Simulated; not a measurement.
Y₂Cl₃: start and end of a relaxation

The guess for Y₂Cl₃ was made by a generator: random cell by space group and Wyckoff sites (P6/mmm, No. 191). Lengths were set from tabulated atomic sizes, so they are only a guess.

start:

Space group P6/mmm (No. 191). a = 4.773 Å, b = 4.773 Å, c = 7.484 Å, α = 90.00°, β = 90.00°, γ = 120.00°
```
atom  site  symmetry       x       y       z
   Y    2e       6mm  0.0000  0.0000  0.7723
  Cl    3f       mmm  0.5000  0.0000  0.0000
```

Method: DFT PBE, scalar-relativistic, plane waves, PAW. Cutoff 420 eV, Gaussian smearing, Γ-centred meshes. Cell and atoms relax first on a coarse mesh and then on a finer one. In between, the cell is made exact in the group found at 0.06 Å. In metals the finer mesh still leaves noise of several meV/atom or more. The steps can't lower the symmetry of their start. No spin polarisation.

end:

Space group P6/mmm (No. 191). a = 5.825 Å, b = 5.825 Å, c = 6.231 Å, α = 90.00°, β = 90.00°, γ = 120.00°
```json
{"atom": "Y", "site": "2e", "symmetry": "6mm", "x": "0.0000", "y": "0.0000", "z": "0.7744"}
{"atom": "Cl", "site": "3f", "symmetry": "mmm", "x": "0.5000", "y": "0.0000", "z": "0.0000"}
```

The symmetry stays P6/mmm (No. 191). The volume per atom grows by 24.0 %, from 29.5 to 36.6 Å³. The shortest distance goes from 2.39 Å (Cl–Cl) to 2.81 Å (Y–Y). The ratio c/a of the conventional cell changes by a factor of 0.68. The energy falls by about 1.0 eV/atom (the start's value is from the coarse mesh).

```yaml
Volume_per_atom: 36.62 Å³
Density: 2.58 g/cm³
Energy_over_the_elements: −0.47 eV/atom
Gap_on_the_6×6×6_mesh_of_the_5-atom_cell: 0 eV (a metal)
```

Formation energies are uncorrected and refer to the elements' standard structures at the same level (Cl₂ as a molecule). A negative formation energy is needed for stability but isn't enough: competing phases decide.

The last run used Gaussian smearing of 0.10 eV. An odd number of electrons in the primitive cell allows no gap without spin; a larger cell or a magnetic state could open one. The cell is a metal run without spin; a magnetic state may lie lower. A structure relaxed within its symmetry needn't be a true minimum. In all, the 4 runs took 2.4 min on 1 thread of Arm Neoverse V1, on a shared host.
